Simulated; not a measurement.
# ZrTi: changes ranked by their effect on the pressure

```
CELL_PARAMETERS angstrom
3.05824 0.00000 0.00000
0.00000 3.05824 0.00000
0.00000 0.00000 4.16604
ATOMIC_POSITIONS crystal
Ti 0.00000 0.00000 0.00000
Zr 0.50000 0.50000 0.50000
```

Atoms are numbered in the order listed.

The cell was built from the L10 type and relaxed in the same program, and has space group P4/mmm; it needn't be a known or the stable phase.

The calculation used an electronic-structure code, DFT, PBEsol, all-electron LAPW, scalar-relativistic.

Settings: a Γ-centred 13×13×10 k mesh, Fermi–Dirac smearing of 0.05 eV, basis error target 0.25 meV/atom, no spin polarisation.

In this reference run the pressure is 0.0 GPa (positive in compression). Each change below is made alone, on the same k mesh, with fractional coordinates held unless an atom is moved; x, y and z are the Cartesian axes.

Task: Order the changes by the shift of the pressure, most negative first.
A. volume scaled by 1.03
B. no relativity
C. volume scaled by 0.97
D. functional lda
E. functional pbe

Result: D (-3.6 GPa), A (-2.9 GPa), B (-0.2 GPa), C (+3.3 GPa), E (+4.4 GPa).

Timing: 6 timed runs behind this (inputs of 2 atoms) took 76 s to 1.9 min of wall time each (median 1.7 min), on one thread of AMD EPYC (Zen 3) or Intel Xeon at 2.5 GHz (Skylake/Cascade Lake). The hosts were shared, and the program was a development build.
